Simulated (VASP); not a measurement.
# CoSi2 in VASP: a series of runs

One slab, CoSi2, is run at these levels: PBE, LDA; tasks: relaxation of the atoms.

All numbers are computed with VASP 6.6.1; they aren't measurements. Logs are shortened: lines on timing, memory, paths and dates and some standing lists are left out, and cuts for length are marked.

**1. The structure**

The cell holds a slab with vacuum, 24 atoms: a = 3.840 Å, b = 3.840 Å, c = 36.160 Å, α = 90.00°, β = 90.00°, γ = 120.00°.

The cell was built by a generator and needn't be a form met in nature.

**2. Relaxation of the atoms, PBE**

Input file INCAR:

```
SYSTEM = CoSi2
PREC     = Accurate       ! precision mode
ENCUT    = 520            ! plane-wave cutoff, eV
EDIFF    = 1E-6           ! SCF threshold, eV
ISMEAR   = 1              ! smearing method
SIGMA    = 0.1            ! smearing width, eV
LREAL    = .False.        ! projectors in reciprocal space
LASPH    = .True.         ! aspherical terms in the spheres
NELM     = 150            ! most SCF steps
ALGO     = Normal         ! electronic algorithm
ISIF     = 2              ! what is computed and relaxed
LWAVE    = .False.        ! write WAVECAR
LCHARG   = .False.        ! write CHGCAR
GGA      = PE             ! functional
IBRION   = 2              ! ionic algorithm
NSW      = 60             ! ionic steps
EDIFFG   = -0.02          ! ionic threshold
KPAR     = 4
```

Input file KPOINTS:

```
Automatic mesh
0
Gamma
  13 13 1
  0 0 0
```

Input file POSCAR:

```
CoSi2
1.0
    3.8402969286      0.0000000000      0.0000000000
   -1.9201484643      3.3257946983      0.0000000000
    0.0000000000      0.0000000000     36.1600000000
Si Co
16 8
Direct
    0.6666666667      0.3333333333      0.1797566372
    0.3333333333      0.6666666667      0.2224557522
    0.0000000000      0.0000000000      0.2651548673
    0.6666666667      0.3333333333      0.3078539823
    0.3333333333      0.6666666667      0.3505530973
    0.0000000000      0.0000000000      0.3932522124
    0.6666666667      0.3333333333      0.4359513274
    0.3333333333      0.6666666667      0.4786504425
    0.0000000000      0.0000000000      0.5213495575
    0.6666666667      0.3333333333      0.5640486726
    0.3333333333      0.6666666667      0.6067477876
    0.0000000000      0.0000000000      0.6494469027
    0.6666666667      0.3333333333      0.6921460177
    0.3333333333      0.6666666667      0.7348451327
    0.0000000000      0.0000000000      0.7775442478
    0.6666666667      0.3333333333      0.8202433628
    0.0000000000      0.0000000000      0.2011061947
    0.3333333333      0.6666666667      0.2865044248
    0.6666666667      0.3333333333      0.3719026549
    0.0000000000      0.0000000000      0.4573008850
    0.3333333333      0.6666666667      0.5426991150
    0.6666666667      0.3333333333      0.6280973451
    0.0000000000      0.0000000000      0.7134955752
    0.3333333333      0.6666666667      0.7988938053
```

Potentials or basis: VASP PAW PBE potentials, release 64 (Si, Co).

Run with:

```bash
$ cat potpaw_PBE.64/Si/POTCAR potpaw_PBE.64/Co/POTCAR > POTCAR
$ mpirun -np 4 vasp_std > vasp.out
```

OUTCAR:

```text
SYSTEM = CoSi2
   PREC = Accurate
   ENCUT = 520
   EDIFF = 1E-6
   ISMEAR = 1
   LREAL = .False.
   LASPH = .True.
   NELM = 150
   ISIF = 2
   GGA = PE
   IBRION = 2
   NSW = 60
   EDIFFG = -0.02

 ion  position               nearest neighbor table
   1  0.667  0.333  0.180-  17 2.35  17 2.35  17 2.35   2 2.70   2 2.70   2 2.70
   2  0.333  0.667  0.222-  18 2.32  17 2.35  17 2.35  17 2.35   1 2.70   1 2.70   1 2.70   3 2.70
                             3 2.70   3 2.70
   3  0.000  0.000  0.265-  17 2.32  18 2.35  18 2.35  18 2.35   4 2.70   4 2.70   4 2.70   2 2.70
                             2 2.70   2 2.70
   4  0.667  0.333  0.308-  19 2.32  18 2.35  18 2.35  18 2.35   5 2.70   3 2.70   5 2.70   3 2.70
                             3 2.70   5 2.70
   5  0.333  0.667  0.351-  18 2.32  19 2.35  19 2.35  19 2.35   4 2.70   4 2.70   4 2.70   6 2.70
                             6 2.70   6 2.70
   6  0.000  0.000  0.393-  20 2.32  19 2.35  19 2.35  19 2.35   7 2.70   7 2.70   7 2.70   5 2.70
                             5 2.70   5 2.70
   7  0.667  0.333  0.436-  19 2.32  20 2.35  20 2.35  20 2.35   6 2.70   6 2.70   6 2.70   8 2.70
                             8 2.70   8 2.70
   8  0.333  0.667  0.479-  21 2.32  20 2.35  20 2.35  20 2.35   9 2.70   9 2.70   9 2.70   7 2.70
                             7 2.70   7 2.70
   9  0.000  0.000  0.521-  20 2.32  21 2.35  21 2.35  21 2.35   8 2.70   8 2.70   8 2.70  10 2.70
                            10 2.70  10 2.70
  10  0.667  0.333  0.564-  22 2.32  21 2.35  21 2.35  21 2.35  11 2.70  11 2.70  11 2.70   9 2.70
                             9 2.70   9 2.70
  11  0.333  0.667  0.607-  21 2.32  22 2.35  22 2.35  22 2.35  10 2.70  10 2.70  10 2.70  12 2.70
                            12 2.70  12 2.70
  12  0.000  0.000  0.649-  23 2.32  22 2.35  22 2.35  22 2.35  13 2.70  13 2.70  13 2.70  11 2.70
                            11 2.70  11 2.70
  13  0.667  0.333  0.692-  22 2.32  23 2.35  23 2.35  23 2.35  12 2.70  14 2.70  14 2.70  12 2.70
                            12 2.70  14 2.70
  14  0.333  0.667  0.735-  24 2.32  23 2.35  23 2.35  23 2.35  13 2.70  13 2.70  13 2.70  15 2.70
                            15 2.70  15 2.70
  15  0.000  0.000  0.778-  23 2.32  24 2.35  24 2.35  24 2.35  16 2.70  16 2.70  16 2.70  14 2.70
                            14 2.70  14 2.70
  16  0.667  0.333  0.820-  24 2.35  24 2.35  24 2.35  15 2.70  15 2.70  15 2.70
  17  0.000  0.000  0.201-   3 2.32   2 2.35   1 2.35   2 2.35   1 2.35   2 2.35   1 2.35
  18  0.333  0.667  0.287-   5 2.32   2 2.32   3 2.35   4 2.35   4 2.35   3 2.35   3 2.35   4 2.35

  19  0.667  0.333  0.372-   7 2.32   4 2.32   6 2.35   6 2.35   6 2.35   5 2.35   5 2.35   5 2.35

  20  0.000  0.000  0.457-   9 2.32   6 2.32   8 2.35   8 2.35   8 2.35   7 2.35   7 2.35   7 2.35

  21  0.333  0.667  0.543-   8 2.32  11 2.32   9 2.35   9 2.35   9 2.35  10 2.35  10 2.35  10 2.35

  22  0.667  0.333  0.628-  10 2.32  13 2.32  11 2.35  11 2.35  11 2.35  12 2.35  12 2.35  12 2.35

  23  0.000  0.000  0.713-  12 2.32  15 2.32  14 2.35  13 2.35  13 2.35  14 2.35  13 2.35  14 2.35

  24  0.333  0.667  0.799-  14 2.32  15 2.35  16 2.35  16 2.35  15 2.35  15 2.35  16 2.35

  LATTYP: Found a hexagonal cell.
 ALAT       =     3.8402969286
 C/A-ratio  =     9.4159385777

  Lattice vectors:

 A1 = (   3.8402969286,   0.0000000000,   0.0000000000)
 A2 = (  -1.9201484643,   3.3257946983,   0.0000000000)
 A3 = (   0.0000000000,   0.0000000000,  36.1600000000)

Analysis of symmetry for initial positions (statically):
=====================================================================
 Subroutine PRICEL returns:
 Original cell was already a primitive cell.

 Routine SETGRP: Setting up the symmetry group for a
 hexagonal supercell.

 Subroutine GETGRP returns: Found 12 space group operations
 (whereof  6 operations were pure point group operations)
 out of a pool of 24 trial point group operations.

The static configuration has the point symmetry C_3v.
 The point group associated with its full space group is D_3d.

Analysis of symmetry for dynamics (positions and initial velocities):
=====================================================================
 Subroutine PRICEL returns:
 Original cell was already a primitive cell.

 Routine SETGRP: Setting up the symmetry group for a
 hexagonal supercell.

 Subroutine GETGRP returns: Found 12 space group operations
 (whereof  6 operations were pure point group operations)
 out of a pool of 24 trial point group operations.

The dynamic configuration has the point symmetry C_3v.
 The point group associated with its full space group is D_3d.

 Subroutine INISYM returns: Found 12 space group operations
[... 102 lines left out ...]
  0.307692  0.000000  0.000000      6.000000
  0.384615  0.000000  0.000000      6.000000
[... 13 lines left out ...]
  0.384615  0.230769  0.000000      6.000000
  0.307692  0.307692  0.000000      6.000000
[... 18 lines left out ...]
   EDIFF  = 0.1E-05   stopping-criterion for ELM
   LREAL  =      F    real-space projection
   EDIFFG = -.2E-01   stopping-criterion for IOM
   NSW    =     60    number of steps for IOM
   IBRION =      2    ionic relax: 0-MD 1-quasi-New 2-CG
   NFREE  =      1    steps in history (QN), initial steepest desc. (CG)
   ISIF   =      2    stress and relaxation
   ISYM   =      2    0-nonsym 1-usesym 2-fastsym
   POTIM  = 0.5000    time-step for ionic-motion
   TEBEG  =    0.0;   TEEND  =   0.0 temperature during run
   PSTRESS=    0.0 pullay stress
   NELECT =     136.0000    total number of electrons
   NUPDOWN=      -1.0000    fix difference up-down
   EMIN   =  10.00;   EMAX   =-10.00  energy-range for DOS
   EFERMI =   0.00;   METHOD = LEGACY
   ISMEAR =     1;   SIGMA  =   0.10  broadening in eV -4-tet -1-fermi 0-gaus
   EFERMI_NEDOS =   21; number of points for ismear=-14 and -15
   IALGO  =     38    algorithm
   IMIX   =      4    mixing-type and parameters
     AMIX     =   0.40;   BMIX     =  1.00
     AMIX_MAG =   1.60;   BMIX_MAG =  1.00
  volume/ion in A,a.u.               =      19.24       129.86
  Fermi-wavevector in a.u.,A,eV,Ry     =   1.089160  2.058213 16.140169  1.186269
  Thomas-Fermi vector in A             =   2.225357
   LORBIT       =      0    0 simple, 1 ext, 2 COOP (PROOUT), +10 PAW based schemes
   GGA     = PE    functional components
   LHFCALC =     F    Hartree Fock is set to
   AEXX    =    0.0000 exact exchange contribution
   IVDW    =     0    specifies the selected vdW correction
   LEPSILON=     F    determine dielectric tensor
   LRPA    =     F    only Hartree local field effects (RPA)
 conjugate gradient relaxation of ions
 non-spin polarized calculation
 Methfessel and Paxton  Order N= 1 SIGMA  =   0.10
  energy-cutoff  :      520.00
  volume of cell :      461.84
 maximum number of plane-waves:     12513
 NGX is ok and might be reduce to    30
   NGX = 15   NGY = 15   NGZ =135

--------------------------------------- Ionic step        1  -------------------------------------------

 number of electron     135.9999969 magnetization

 Free energy of the ion-electron system (eV)
  ---------------------------------------------------
  ext. energy  EPLUGINS =         0.00000000
  ---------------------------------------------------
  free energy    TOTEN  =      -151.78155033 eV

  energy without entropy =     -151.77224803  energy(sigma->0) =     -151.77844956

------------------------ aborting loop because EDIFF is reached ----------------------------------------

  FORCE on cell =-STRESS in cart. coord.  units (eV):
  Direction    XX          YY          ZZ          XY          YZ          ZX
  --------------------------------------------------------------------------------------
  -------------------------------------------------------------------------------------
  Total      -13.2198450    -13.2198450     -3.9635563      0.0000000      0.0000000      0.0000000
  in kB      -45.8615027    -45.8615027    -13.7501348      0.0000000      0.0000000      0.0000000
  external PRESSURE =     -35.1577134 kB  Pullay stress =       0.0000000 kB
[... 155 lines left out ...]
  FREE ENERGIE OF THE ION-ELECTRON SYSTEM (eV)
  ---------------------------------------------------
  free  energy   TOTEN  =      -151.8916829457 eV

  energy  without entropy=     -151.8921011018  energy(sigma->0) =     -151.89182233

[... ionic steps 4 to 16 ...]

--------------------------------------- Ionic step       17  -------------------------------------------

 number of electron     135.9999965 magnetization

------------------------ aborting loop because EDIFF is reached ----------------------------------------
[... 111 lines left out ...]
--------------------------------------- Ionic step       19  -------------------------------------------

 number of electron     135.9999964 magnetization

 Free energy of the ion-electron system (eV)
  ---------------------------------------------------
  ext. energy  EPLUGINS =         0.00000000
  ---------------------------------------------------
  free energy    TOTEN  =      -151.94416696 eV

  energy without entropy =     -151.94397990  energy(sigma->0) =     -151.94410461

 E-fermi :   5.0324     XC(G=0):  -8.3776

 val. band max:        5.0311773975   @ k =   0.1538   0.0000   0.0000
 cond. band min:       5.0397520863   @ k =   0.0769   0.0769   0.0000
 fundamental gap:      0.0085746888
 Fermi energy:         5.0324301180

 k-point     1 :       0.0000    0.0000    0.0000
  band No.  band energies     occupation
      1      -7.8840      2.00000
      2      -7.7361      2.00000
      3      -7.4747      2.00000
      4      -7.1071      2.00000
      5      -6.6265      2.00000
      6      -6.0183      2.00000
[... 1732 lines left out ...]
     79       7.8754      0.00000
     80       8.1508      0.00000
 [bands above 80 left out]

------------------------ aborting loop because EDIFF is reached ----------------------------------------

  FORCE on cell =-STRESS in cart. coord.  units (eV):
  Direction    XX          YY          ZZ          XY          YZ          ZX
  --------------------------------------------------------------------------------------
  -------------------------------------------------------------------------------------
  Total       -8.5555569     -8.5555569     -0.1533714      0.0000000     -0.0000000      0.0000000
  in kB      -29.6804309    -29.6804309     -0.5320668      0.0000000     -0.0000000      0.0000000
  external PRESSURE =     -19.9643095 kB  Pullay stress =       0.0000000 kB
[... 39 lines left out ...]
  FREE ENERGIE OF THE ION-ELECTRON SYSTEM (eV)
  ---------------------------------------------------
  free  energy   TOTEN  =      -151.9441669646 eV

  energy  without entropy=     -151.9439798982  energy(sigma->0) =     -151.94410461

 reached required accuracy - stopping structural energy minimisation
```

Wall time 66 min (4 MPI ranks of Intel Xeon 6975P-C (Granite Rapids), shared host); peak memory 0.95 GiB.

Results:

```
Free energy                  : -151.9442 eV
Energy gained by relaxing    : 6.8 meV/atom
Ionic steps                  : 19
Largest force after relaxing : 0.017 eV/Å
Band gap on the k mesh       : none (metal or under the smearing width)
```

Forces in eV/Å, atoms in the order of the input:
```
Si   0.000  0.000  0.011
Si   0.000  0.000 -0.012
Si   0.000  0.000  0.006
Si   0.000  0.000  0.007
Si   0.000  0.000 -0.012
Si   0.000  0.000 -0.004
Si   0.000  0.000 -0.005
Si   0.000  0.000 -0.017
Si   0.000  0.000  0.017
Si   0.000  0.000  0.005
Si   0.000  0.000  0.004
Si   0.000  0.000  0.012
Si   0.000  0.000 -0.007
Si   0.000  0.000 -0.006
Si   0.000  0.000  0.012
Si   0.000  0.000 -0.011
Co   0.000  0.000  0.003
Co   0.000  0.000 -0.011
Co   0.000  0.000  0.012
Co   0.000  0.000  0.007
Co   0.000  0.000 -0.007
Co   0.000  0.000 -0.012
Co   0.000  0.000  0.011
Co   0.000  0.000 -0.003
```

Step by step:
```csv
step,energy change (eV),largest force (eV/Å),pressure (GPa)
1,0.0000,0.7957,-3.52
2,-0.0770,0.5256,-3.46
3,-0.1101,0.2875,-3.32
4,-0.1270,0.1616,-3.17
5,-0.1303,0.1228,-3.08
6,-0.1364,0.0938,-3.00
7,-0.1410,0.0983,-2.85
8,-0.1412,0.0994,-2.81
9,-0.1450,0.0585,-2.74
10,-0.1456,0.0748,-2.70
11,-0.1488,0.0492,-2.63
12,-0.1494,0.0730,-2.58
13,-0.1521,0.0596,-2.50
14,-0.1536,0.0975,-2.37
15,-0.1550,0.0894,-2.35
16,-0.1585,0.0651,-2.24
17,-0.1619,0.0474,-2.04
18,-0.1620,0.0494,-2.01
19,-0.1626,0.0172,-2.00
```

Final structure:
```xyz
24
Lattice="3.8403 0.0000 0.0000 -1.9201 3.3258 0.0000 0.0000 0.0000 36.1600" Properties=species:S:1:pos:R:3 pbc="T T T"
Si    1.9201    1.1086    6.7416
Si    0.0000    2.2172    8.1157
Si    0.0000    0.0000    9.6710
Si    1.9201    1.1086   11.1598
Si    0.0000    2.2172   12.7579
Si    0.0000    0.0000   14.2235
Si    1.9201    1.1086   15.8051
Si    0.0000    2.2172   17.3026
Si    0.0000    0.0000   18.8574
Si    1.9201    1.1086   20.3549
Si    0.0000    2.2172   21.9365
Si    0.0000    0.0000   23.4021
Si    1.9201    1.1086   25.0002
Si    0.0000    2.2172   26.4890
Si   -1.9201    3.3258   28.0443
Si    1.9201    1.1086   29.4184
Co    0.0000    0.0000    7.3698
Co    0.0000    2.2172   10.4330
Co    1.9201    1.1086   13.4807
Co    0.0000    0.0000   16.5404
Co    0.0000    2.2172   19.6196
Co    1.9201    1.1086   22.6793
Co    0.0000    0.0000   25.7270
Co    0.0000    2.2172   28.7902
```

Levels at points of the mesh, in eV from the Fermi level:
```csv
k point,band 68,band 69,band 70,band 71,band 72,band 73
"(0.00, 0.00, 0.00)",1.66,2.02,2.10,2.10,2.20,2.27
```

**3. Relaxation of the atoms, LDA**

Input file INCAR:

```
SYSTEM = CoSi2
ALGO = Fast
EDIFF = 1E-6
EDIFFG = -0.005
ENCUT = 520
IBRION = 2
ISIF = 2
ISMEAR = 1
KPAR = 4
LASPH = .True.
LCHARG = .False.
LREAL = .False.
LWAVE = .False.
NELM = 150
NSW = 60
PREC = Accurate
SIGMA = 0.1
```

Input file KPOINTS:

```
k-points
0
Gamma
  13 13 1
  0 0 0
```

POSCAR is that of step 2.

Potentials or basis: VASP PAW LDA potentials, release 64 (Si, Co).

Run with:

```bash
$ cat potpaw_LDA.64/Si/POTCAR potpaw_LDA.64/Co/POTCAR > POTCAR
$ mpirun -np 4 vasp_std > vasp.out
```

It took 1.6 h on 4 MPI ranks of Intel Xeon 6975P-C (Granite Rapids), shared host; peak memory 0.82 GiB.

Results (log left out):

```yaml
Free_energy: -172.1199 eV
Energy_gained_by_relaxing: 25.7 meV/atom
Ionic_steps: 22
Largest_force_after_relaxing: 0.005 eV/Å
Band_gap_on_the_k_mesh: none (metal or under the smearing width)
```

Forces in eV/Å, atoms in the order of the input:
```
Si   0.000  0.000 -0.003
Si   0.000  0.000 -0.003
Si   0.000  0.000 -0.005
Si   0.000  0.000 -0.001
Si   0.000  0.000 -0.002
Si   0.000  0.000 -0.003
Si   0.000  0.000 -0.001
Si   0.000  0.000  0.000
Si   0.000  0.000  0.000
Si   0.000  0.000  0.001
Si   0.000  0.000  0.003
Si   0.000  0.000  0.002
Si   0.000  0.000  0.001
Si   0.000  0.000  0.005
Si   0.000  0.000  0.003
Si   0.000  0.000  0.003
Co   0.000  0.000  0.000
Co   0.000  0.000  0.001
Co   0.000  0.000 -0.001
Co   0.000  0.000 -0.002
Co   0.000  0.000  0.002
Co   0.000  0.000  0.001
Co   0.000  0.000 -0.001
Co   0.000  0.000  0.000
```

The path:
```
step  energy change (eV)  largest force (eV/Å)  pressure (GPa)
   1              0.0000                1.1423           -8.96
   2             -0.1240                0.8275           -8.75
   3             -0.2173                0.5335           -8.32
   4             -0.2693                0.2799           -8.03
   5             -0.2908                0.3834           -7.66
   6             -0.3350                0.3438           -7.40
   7             -0.3853                0.2789           -6.59
   8             -0.4286                0.2838           -6.23
   9             -0.4462                0.3016           -5.76
  10             -0.4830                0.2547           -5.55
  11             -0.5090                0.3878           -5.12
  12             -0.5503                0.2859           -4.92
  13             -0.5861                0.3945           -4.43
  14             -0.6123                0.1586           -4.07
  15             -0.6135                0.0957           -4.13
  16             -0.6153                0.0619           -4.10
  17             -0.6155                0.0457           -4.14
  18             -0.6159                0.0106           -4.12
  19             -0.6159                0.0096           -4.12
  20             -0.6159                0.0064           -4.10
  21             -0.6159                0.0062           -4.10
  22             -0.6159                0.0047           -4.12
```

Final structure:
```yaml
crystal:
  lattice:
    - [3.84030, 0.00000, 0.00000]
    - [-1.92015, 3.32579, 0.00000]
    - [0.00000, 0.00000, 36.16000]
  atoms:
    - { symbol: Si, position: [0.66667, 0.33333, 0.19689] }
    - { symbol: Si, position: [0.33333, 0.66667, 0.23136] }
    - { symbol: Si, position: [0.00000, 0.00000, 0.27529] }
    - { symbol: Si, position: [0.66667, 0.33333, 0.31318] }
    - { symbol: Si, position: [0.33333, 0.66667, 0.35775] }
    - { symbol: Si, position: [0.00000, 0.00000, 0.39592] }
    - { symbol: Si, position: [0.66667, 0.33333, 0.43960] }
    - { symbol: Si, position: [0.33333, 0.66667, 0.47819] }
    - { symbol: Si, position: [0.00000, 0.00000, 0.52181] }
    - { symbol: Si, position: [0.66667, 0.33333, 0.56040] }
    - { symbol: Si, position: [0.33333, 0.66667, 0.60408] }
    - { symbol: Si, position: [0.00000, 0.00000, 0.64225] }
    - { symbol: Si, position: [0.66667, 0.33333, 0.68682] }
    - { symbol: Si, position: [0.33333, 0.66667, 0.72471] }
    - { symbol: Si, position: [0.00000, 0.00000, 0.76864] }
    - { symbol: Si, position: [0.66667, 0.33333, 0.80311] }
    - { symbol: Co, position: [0.00000, 0.00000, 0.21290] }
    - { symbol: Co, position: [0.33333, 0.66667, 0.29455] }
    - { symbol: Co, position: [0.66667, 0.33333, 0.37626] }
    - { symbol: Co, position: [0.00000, 0.00000, 0.45870] }
    - { symbol: Co, position: [0.33333, 0.66667, 0.54130] }
    - { symbol: Co, position: [0.66667, 0.33333, 0.62374] }
    - { symbol: Co, position: [0.00000, 0.00000, 0.70545] }
    - { symbol: Co, position: [0.33333, 0.66667, 0.78710] }
```

Levels at points of the mesh, in eV from the Fermi level:
| k point | band 68 | band 69 | band 70 | band 71 | band 72 | band 73 |
| --- | --- | --- | --- | --- | --- | --- |
| (0.00, 0.00, 0.00) | 1.58 | 1.90 | 1.97 | 1.97 | 2.00 | 2.01 |

Spin polarisation is off, so any magnetic state and its effect on volume and gap are missing.
